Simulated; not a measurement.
## Structure relaxation of Rb3Ag

Computed with DFT PBE, scalar-relativistic, plane waves, PAW. Cutoff 420 eV, Γ-centred k mesh, Gaussian smearing, no spin polarisation in the final step.

Rb3Ag was placed on the Na3As structure type (P6_3/mmc, No. 194), with Ag in place of As, Rb in place of Na, at a guessed volume.

```
Rb Ag
1.0
     6.87025    0.00000    0.00000
    -3.43512    5.94981    0.00000
     0.00000    0.00000   12.00249
Rb Ag
6 2
Direct
  0.00000 0.00000 0.25000
  0.00000 0.00000 0.75000
  0.33333 0.66667 0.58330
  0.66667 0.33333 0.08330
  0.33333 0.66667 0.91670
  0.66667 0.33333 0.41670
  0.33333 0.66667 0.25000
  0.66667 0.33333 0.75000
```

Cell and atoms relax at zero pressure; the relaxation can't lower the symmetry of the start.

The zero of energy is the elements' standard structures at the same level; no fitted shifts are applied.

Task: Which crystal results?

Result: It keeps P6_3/mmc (No. 194). The result has the Na3As structure. Conventional cell: a = 6.688 Å, c = 11.881 Å. Around Rb on Wyckoff site b (2 atoms of the primitive cell) lie 3 Ag at 3.86 Å and 6 Rb at 4.42 Å; Rb on Wyckoff site f (4 atoms of the primitive cell) is coordinated by 1 Ag at 3.78 Å, 7 Rb at 4.19–4.42 Å and 3 Ag at 4.42 Å; Ag is coordinated by 5 Rb at 3.78–3.86 Å and 6 Rb at 4.42 Å.

```
Rb Ag
1.0
     6.68836    0.00000    0.00000
    -3.34418    5.79229    0.00000
     0.00000    0.00000   11.88080
Rb Ag
6 2
Direct
  0.00000 0.00000 0.25000
  0.00000 0.00000 0.75000
  0.33333 0.66667 0.56857
  0.66667 0.33333 0.06857
  0.33333 0.66667 0.93143
  0.66667 0.33333 0.43143
  0.33333 0.66667 0.25000
  0.66667 0.33333 0.75000
```

Task: What are its volume, energy, density and gap?

Result: The volume per atom is 57.53 Å³, the density is 2.63 g/cm³ and the energy over the elements is 0.08 eV/atom. The gap on the 6×6×4 mesh is 0 eV (a metal).

The final run used a 6×6×4 mesh on its 8-atom cell and 0.10 eV smearing. The k mesh leaves about 4 meV/atom of noise in metals. Symmetry constrained the relaxation, so the result can be a saddle point.

Cost: 3 runs of about 1.8 core-minutes in all, on Intel Xeon 6975P-C (Granite Rapids) (shared hosts).